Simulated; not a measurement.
The calculation used an electronic-structure code, DFT PBE, scalar-relativistic, plane waves, PAW. All cells share a 420 eV cutoff and Γ-centred k meshes spaced at most about 0.3 Å⁻¹ (about 0.25 or finer for metals, 2π included). No spin polarisation.

All energies are static (0 K, no zero-point motion).

Problem. Order these relaxed structures of SiPd3Pt by energy, lowest first, with the energy over the lowest of them.
A.

Space group P6/mmm (No. 191). a = 5.163 Å, b = 5.163 Å, c = 4.485 Å, α = 90.00°, β = 90.00°, γ = 120.00°
```tsv
atom	site	symmetry	x	y	z
Si	1a	6/mmm	0.0000	0.0000	0.0000
Pd	3f	mmm	0.5000	0.0000	0.0000
Pt	1b	6/mmm	0.0000	0.0000	0.5000
```

B.

Space group Pm-3m (No. 221). a = 4.447 Å, b = 4.447 Å, c = 4.447 Å, α = 90.00°, β = 90.00°, γ = 90.00°
```tsv
atom	site	symmetry	x	y	z
Si	1b	m-3m	0.5000	0.5000	0.5000
Pd	3c	4/mm.m	0.0000	0.5000	0.5000
Pt	1a	m-3m	0.0000	0.0000	0.0000
```

C.

Space group Pm-3m (No. 221). a = 4.859 Å, b = 4.859 Å, c = 4.859 Å, α = 90.00°, β = 90.00°, γ = 90.00°
```
atom  site  symmetry       x       y       z
  Si    1a      m-3m  0.0000  0.0000  0.0000
  Pd    3c    4/mm.m  0.0000  0.5000  0.5000
  Pt    1b      m-3m  0.5000  0.5000  0.5000
```

Solution. B (0 meV/atom), A (102 meV/atom), C (980 meV/atom). Forms: B antiperovskite type, Pm-3m; A P6/mmm; C antiperovskite type, Pm-3m. Counting Pd or Pt atoms around Si (for each partner element, those within 1.25 times its shortest distance or 1.15 times the sum of covalent radii, where it is the nearest in units of that sum or under 1.3; a plus sign parts groups by distance over the sum of covalent radii; the shortest distance is added where it exceeds 1.18 times the sum of covalent radii): B has Si 6; A has Si 2+6; C has Si 12 from 3.4 Å. All come from invented guesses. Even the lowest of the cells shown lies +0.23 eV/atom against the elements.

Spin–orbit coupling, which can matter for Pt, is left out. Cells relaxed within their symmetry can be saddle points. Some structure types and database cells were kept out of the candidates from the start, so a known form may be missing.
